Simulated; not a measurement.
The elements of this relaxed trial crystal are hidden behind letters.

```
lattice vectors (Å)
   3.6763   -2.3664    0.0000
   3.6763    2.3664    0.0000
  -0.9861    0.0000   10.0152
fractional positions
X 0.3627 0.6373 0.0000
Z 0.9961 0.2820 0.6706
Z 0.7180 0.0039 0.3294
Q 0.5110 0.4890 0.5000
Q 0.9466 0.5344 0.1541
Q 0.4656 0.0534 0.8459
```

All numbers below come from DFT PBE, scalar-relativistic, plane waves, PAW. Settings of the last relaxation (6-atom cell): 420 eV, 8×8×4 k points, Gaussian smearing of 0.02 eV, no spin polarisation.

| Item | Value |
| --- | --- |
| Space group | C2 (No. 5) |
| Conventional cell | a = 7.353 Å, b = 4.733 Å, c = 10.064 Å, β = 95.6° |
| Volume per atom | 29.04 Å³ |
| Density | 7.15 g/cm³ |
| Energy over the elements | −0.311 eV/atom |
| Gap on the 8×8×4 mesh of the 6-atom cell | 0.96 eV |

Energies are uncorrected and count from the elements' standard states at the same level.

Question: X is a d-block element of period 5, Z is a d-block element of period 6 and Q is a p-block element of period 4. Which elements are they?

Answer: X = Cd, Z = Hg, Q = Se, so the formula is CdHg2Se3. Density times volume gives a mean mass of 7.15 × 29.04/1.6605 = 125.0 u per atom, and this set has 125.1 u. Among the elements that the hints allow, noble gases aside, only these give it. Around Cd lie 4 Se at 2.68–2.76 Å; Hg is surrounded by 2 Se at 2.51–2.52 Å; Se on a site of symmetry 2 is surrounded by 2 Hg at 2.52 Å; 1 more site not described.

Spin–orbit coupling, which can matter for Hg, is left out. Kohn–Sham gaps at this level usually fall short of measured ones. The missing spin–orbit coupling can work the other way here. A later test with randomly moved atoms came back to the same energy, though modes that don't fit the test's cell weren't probed.

Wall times with 6 atoms in the input, where recorded: PBE single point, 2.1 s; PBE cell relaxation, 22 s. They ran on 4 threads of Intel Xeon 6975P-C (Granite Rapids). Launch command: `dft run input.yaml --threads 4 --pin off --max-ram 8192MiB --backend cpu --events-out ev --progress --plain --runs-dir out`. This isn't a like-for-like benchmark. The hosts were shared, so the times are rough. The program was a development build.
